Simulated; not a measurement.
# Trial structures of Ta₂Bi₂O: starts and ends

Level of theory: DFT PBE, scalar-relativistic, plane waves, PAW. Settings: cutoff 420 eV, Γ-centred meshes spaced at most about 0.3 Å⁻¹, and about 0.25 Å⁻¹ or finer for metals (2π included), Gaussian smearing. No spin polarisation in the final relaxations.

Each guess was relaxed in cell and atoms at zero pressure, within the symmetry of its start. These are static total energies at zero pressure. Coordination counts Bi or Ta atoms around O (for each partner element, those within 1.25 times its shortest distance or 1.15 times the sum of covalent radii, where it is the nearest in units of that sum or under 1.3; a plus sign parts groups by distance over the sum of covalent radii; the shortest distance is added where it exceeds 1.18 times the sum of covalent radii).

| guess | made from | start group | V start (Å³/atom) | end group | V end (Å³/atom) | coordination at the end | gap on mesh (eV) | E over the lowest end (meV/atom) |
| --- | --- | --- | --- | --- | --- | --- | --- | --- |
| 1 | random cell | P-6m2 | 23.8 | P-6m2 | 21.2 | O 9+2 from 2.6 Å | 0 | 544 |
| 2 | random cell | P4/mmm | 23.7 | P4/mmm | 20.6 | O 2+4 | 0 | 0 |
| 3 | Nd2SO2 type | P-3m1 | 19.4 | ? | ? | ? | ? | ? |
| 4 | random cell | P6mm | 23.9 | P6/mmm | 31.0 | O 2 | 0 | 297 |

Guess 3 as it starts:

```cif
data_structure
_symmetry_space_group_name_H-M 'P-3m1'
_symmetry_Int_Tables_number 164
_cell_length_a 4.0255
_cell_length_b 4.0255
_cell_length_c 6.9268
_cell_angle_alpha 90.000
_cell_angle_beta 90.000
_cell_angle_gamma 120.000
_cell_volume 97.21
loop_
_atom_site_label
_atom_site_type_symbol
_atom_site_symmetry_multiplicity
_atom_site_Wyckoff_symbol
_atom_site_fract_x
_atom_site_fract_y
_atom_site_fract_z
_atom_site_occupancy
Ta1 Ta 2 d 0.33333 0.66667 0.64000 1
Bi1 Bi 2 d 0.33333 0.66667 0.29000 1
O1 O 1 a 0.00000 0.00000 0.00000 1
```

Question: Fill in the missing row: what does this guess relax into, and where does it rank?

Answer: It ends in space group P-3m1 (No. 164), with a = 3.338 Å, c = 10.509 Å, 20.3 Å³/atom and no gap. It lies 72 meV/atom over the lowest end, above guess 2 and below guess 4. Counting Bi or Ta atoms around O, this end has O 6 from 2.6 Å and the lowest (guess 2) has O 2+4.

Space group P-3m1 (No. 164). a = 3.338 Å, b = 3.338 Å, c = 10.509 Å, α = 90.00°, β = 90.00°, γ = 120.00°
| atom | site | symmetry | x | y | z |
| --- | --- | --- | --- | --- | --- |
| Ta | 2d | 3m. | 0.3333 | 0.6667 | 0.5920 |
| Bi | 2d | 3m. | 0.3333 | 0.6667 | 0.1663 |
| O | 1a | -3m. | 0.0000 | 0.0000 | 0.0000 |

Formation energies are uncorrected and refer to the elements' standard structures at the same level (O₂ as a molecule).

Question: Is the lowest end bound against the elements?

Answer: No: its formation energy is +0.11 eV/atom. A positive value: parting into the elements would lower its energy.

These runs have no spin–orbit coupling, which can matter for Bi and Ta. Cells relaxed within their symmetry can be saddle points. A lower structure may well exist outside this small set. Some types were kept out of the candidates beforehand, so the set may lack a known form.

Time and hardware: 4 of the runs behind this (PBE cell relaxation; inputs of 5 atoms) took 2.1 to 6.2 min of wall time each, on one thread of AMD EPYC (Zen 3). Launch command: `dft run input.yaml --threads 1 --pin off --max-ram 2560MiB --backend cpu --events-out ev --progress --plain --runs-dir out`. The hosts were shared, so the times are rough. The program was a development build.
